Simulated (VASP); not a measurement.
A VASP 6.6.1 single-point calculation on CaF2

INCAR

```
LCHARG = .FALSE.
LREAL = .FALSE.
PREC = Accurate
LWAVE = .FALSE.
NSW = 0
NBANDS = 19
LASPH = .TRUE.
SIGMA = 0.02
ISMEAR = -1
ENCUT = 520
EDIFF = 1E-5
ISIF = 2
NELM = 120
GGA = PE
IBRION = -1
```

KPOINTS

```
KPOINTS created by Atomic Simulation Environment
0
Gamma
8 8 8
0 0 0
```

POSCAR

```
Ca F
 1.0000000000000000
    -0.0348777553000000    2.7119111482000000    2.7119111482000000
     2.7119111482000000   -0.0348777553000000    2.7119111482000000
     2.7119111482000000    2.7119111482000000   -0.0348777553000000
 Ca  F
   1   2
Cartesian
  0.0000000000000000  0.0000000000000000  0.0000000000000000
  1.3515929344211877  1.3515929344211874  1.3515929344211874
  4.0373516066788122  4.0373516066788122  4.0373516066788122
```

The recommended PBE PAW datasets give the neutral cell 24 valence electrons.

Command

```
mpirun -np 1 vasp_std
```

OSZICAR

```
N       E                     dE             d eps       ncg     rms          rms(c)
DAV:   1     0.213649697825E+03    0.21365E+03   -0.13486E+04  2470   0.128E+03
DAV:   2    -0.741535124872E+01   -0.22107E+03   -0.21475E+03  2931   0.348E+02
DAV:   3    -0.182343082788E+02   -0.10819E+02   -0.10771E+02  2792   0.810E+01
DAV:   4    -0.186258919686E+02   -0.39158E+00   -0.39071E+00  3829   0.122E+01
DAV:   5    -0.186292308804E+02   -0.33389E-02   -0.33388E-02  2761   0.126E+00    0.801E+00
DAV:   6    -0.173035286387E+02    0.13257E+01   -0.54969E+00  2644   0.161E+01    0.299E+00
DAV:   7    -0.173028576862E+02    0.67095E-03   -0.11677E-01  2860   0.339E+00    0.172E+00
DAV:   8    -0.173224303821E+02   -0.19573E-01   -0.40457E-02  2653   0.216E+00    0.226E-01
DAV:   9    -0.173245984457E+02   -0.21681E-02   -0.73710E-03  2899   0.644E-01    0.129E-01
DAV:  10    -0.173254640505E+02   -0.86560E-03   -0.18685E-03  2605   0.339E-01    0.252E-02
DAV:  11    -0.173254759464E+02   -0.11896E-04   -0.16071E-04  2852   0.100E-01    0.153E-02
DAV:  12    -0.173254754431E+02    0.50328E-06   -0.18832E-05  2318   0.451E-02
   1 F= -.17325475E+02 E0= -.17325475E+02  d E =-.209574E-12
```

From OUTCAR

```
k-points           NKPTS =     65   k-points in BZ     NKDIM =     65   number of bands    NBANDS=     19

   NELECT =      24.0000    total number of electrons

   dimension x,y,z NGX =    30 NGY =   30 NGZ =   30
   dimension x,y,z NGXF=    60 NGYF=   60 NGZF=   60

  energy-cutoff  :      520.00
  volume of cell :       40.66
      direct lattice vectors                 reciprocal lattice vectors
    -0.034877755  2.711911148  2.711911148    -0.180852614  0.183208854  0.183208854
     2.711911148 -0.034877755  2.711911148     0.183208854 -0.180852614  0.183208854
     2.711911148  2.711911148 -0.034877755     0.183208854  0.183208854 -0.180852614

 k-points in reciprocal lattice and weights: KPOINTS created by Atomic Simulation Env
   0.00000000  0.00000000  0.00000000       0.002
   0.12500000 -0.00000000 -0.00000000       0.012
   0.25000000 -0.00000000 -0.00000000       0.012
   0.37500000  0.00000000 -0.00000000       0.012
   0.50000000 -0.00000000 -0.00000000       0.006
   0.12500000  0.12500000 -0.00000000       0.012
   0.25000000  0.12500000 -0.00000000       0.023
   0.37500000  0.12500000 -0.00000000       0.023
   ...

 E-fermi :  -0.4655

 k-point     1 :       0.0000    0.0000    0.0000
  band No.  band energies     occupation
      1     -36.9742      2.00000
      2     -20.8970      2.00000
      3     -20.1253      2.00000
      4     -17.9142      2.00000
      5     -17.9142      2.00000
      6     -17.9087      2.00000
      7      -3.0840      2.00000
      8      -3.0840      2.00000
      9      -3.0505      2.00000
     10      -1.2284      2.00000
     11      -1.2068      2.00000
     12      -1.2068      2.00000
     13       6.3306      0.00000
     14       8.2151      0.00000
     15       8.2151      0.00000
     16      10.2536      0.00000
     17      10.2536      0.00000
     18      10.3414      0.00000
     19      15.8684      0.00000

 k-point     2 :       0.1250   -0.0000   -0.0000
  band No.  band energies     occupation
      1     -36.9694      2.00000
      2     -20.9354      2.00000
      3     -20.1661      2.00000
      4     -17.9199      2.00000
      5     -17.9163      2.00000
      6     -17.8441      2.00000
      7      -3.0123      2.00000
      8      -2.9877      2.00000
      9      -2.9515      2.00000
     10      -1.3896      2.00000
     11      -1.2940      2.00000
     12      -1.2801      2.00000
     13       6.7289      0.00000
     14       8.2390      0.00000
     15       8.2566      0.00000
     16      10.1083      0.00000
     17      10.2097      0.00000
     18      10.2962      0.00000
     19      15.2075      0.00000

 k-point     3 :       0.2500   -0.0000   -0.0000
  band No.  band energies     occupation
      1     -36.9577      2.00000
      2     -21.0008      2.00000
      3     -20.2934      2.00000
      4     -17.9336      2.00000
      5     -17.9323      2.00000
      6     -17.6711      2.00000
      7      -2.8225      2.00000
      8      -2.8078      2.00000
      9      -2.6514      2.00000
     10      -1.7677      2.00000
     11      -1.4685      2.00000
     12      -1.4681      2.00000
     13       7.6340      0.00000
     14       8.2963      0.00000
     15       8.3539      0.00000
     16       9.8655      0.00000
     17      10.1048      0.00000
     18      10.2016      0.00000
     19      13.9551      0.00000

 ...

  Total        0.6637578      0.6637578      0.6637578      0.1125755      0.1125755      0.1125755
  in kB       26.1556771     26.1556771     26.1556771      4.4360876      4.4360876      4.4360876
  external PRESSURE =      26.1556771 kB  Pullay stress =       0.0000000 kB

 POSITION                                       TOTAL-FORCE (eV/Angst)
 -----------------------------------------------------------------------------------
      0.00000      0.00000      0.00000        -0.000000     -0.000000     -0.000000
      1.35159      1.35159      1.35159         0.007156      0.007156      0.007156
      4.03735      4.03735      4.03735        -0.007156     -0.007156     -0.007156
 -----------------------------------------------------------------------------------
    total drift:                                0.000000      0.000000     -0.000000

  FREE ENERGIE OF THE ION-ELECTRON SYSTEM (eV)
  ---------------------------------------------------
  free  energy   TOTEN  =       -17.3254754431 eV

  energy  without entropy=      -17.3254754431  energy(sigma->0) =      -17.32547544
```

It converged. Results: gap between bands v and c on the k mesh 7.29 eV; least direct gap on the k mesh 7.54 eV; pressure 2.6 GPa. Band v is the last that the valence electrons fill when counted band by band, and c is the next.

On sound settings PBE gives a gap of 7.29 eV on its mesh and a pressure of 2.7 GPa for the intended cell.

The run took about 47 s on one core of a shared host (Intel Xeon Platinum 8488C) and held 0.2 GiB at most.
